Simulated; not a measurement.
**A C vacancy in 4H-SiC, 191 atoms, charge −2 (k site)**

All numbers come from an electronic-structure code (PAW, plane waves, no spin–orbit coupling) at the single k point (¼, ¼, ¼) without its symmetry partners. The atoms were relaxed with PBEsol in a fixed cell; other functionals are single points on those atoms unless said otherwise. The valence top and gap of the host come from its small cell on a dense mesh, with the band extrema sought between the mesh points, lined up by the mean potential, PBEsol gap 2.12 eV, HSE06 gap 3.14 eV, r²SCAN gap 2.60 eV. The charge correction uses an assumed dielectric constant of 9.7.

Cell: a = 12.312 Å, b = 15.994 Å, c = 10.076 Å, α = 90.00°, β = 90.00°, γ = 90.00°.

Nearest atoms after relaxation, from the placed atom (for vacancies from the middle of the vacant sites): Si at 1.30 Å, Si at 1.82 Å, Si at 1.83 Å, Si at 1.84 Å, C at 2.97 Å, C at 2.99 Å, C at 3.00 Å, C at 3.00 Å.

Chemical potentials μ are those of reference phases of the elements at zero temperature by the same functional (the usual solids, diamond for C, grey Sn, and the molecules H2, N2, O2, F2, Cl2, Br2 and S8).

| functional | E(defect) − E(host) − Σ nμ + q·E_VBM (eV) | monopole (eV) | alignment (eV) | formation energy at E_F = VBM (eV) | moment (μB) | wall time, shared host |
| --- | --- | --- | --- | --- | --- | --- |
| PBEsol | 7.89 | 0.63 | -0.04 | 8.48 | 0 (no spin) | 24 s on NVIDIA GB300 (relaxation) |

Q: Estimate the formation energy and moment that HSE06 gives on these atoms.

A: 10.44 eV at E_F = VBM (9.82 eV before the monopole term 0.63 eV and the alignment -0.01 eV), moment 0 (no spin). r²SCAN gives 9.69 eV.

HSE06 one-electron levels near the gap (the ten most localised at most), from the host's valence top, not corrected for the charge's images:

```csv
level (eV),spin,filling,atoms sharing it,element of the atom with most weight
-0.19,both,2.00,131.8,spread
1.68,both,2.00,12.6,Si
1.77,both,2.00,11.9,Si
3.42,both,0.00,169.5,spread
```

r²SCAN one-electron levels near the gap (the ten most localised at most), from the host's valence top, not corrected for the charge's images:

```csv
level (eV),spin,filling,atoms sharing it,element of the atom with most weight
-0.19,both,2.00,130.4,spread
1.54,both,2.00,13.1,Si
1.64,both,2.00,12.3,Si
2.87,both,0.00,168.1,spread
```

All elements are taken at their own reference at once; growth conditions shift these energies, within the limits that competing phases set.

One k point and a cell of this size can leave errors of several tenths of an eV in such numbers.

The doubly negative vacancy keeps its extra electrons in Si dangling-bond combinations: two filled, Si-centred levels lie near mid-gap in HSE06, at 1.68 and 1.77 eV. In the simple vacancy picture six electrons fill the symmetric combination and two of the three t2-derived orbitals. This partial filling favours a Jahn–Teller distortion, and the single Si drawn in to 1.30 Å fits it, probably gaining Si–Si bonding with the other three neighbours.

The formation energy at the valence top rises from PBEsol through r²SCAN to HSE06, in step with the gap. Much of this reflects the reference point, since two electrons are taken from a reservoir at the valence edge; measured from each functional's conduction edge, the three values nearly coincide. The high cost at the valence top therefore doesn't argue against this charge state in n-type material, where its energy is much lower. The known negative-U behaviour of this vacancy can't be tested without the neutral and singly negative states, each relaxed in its own geometry.
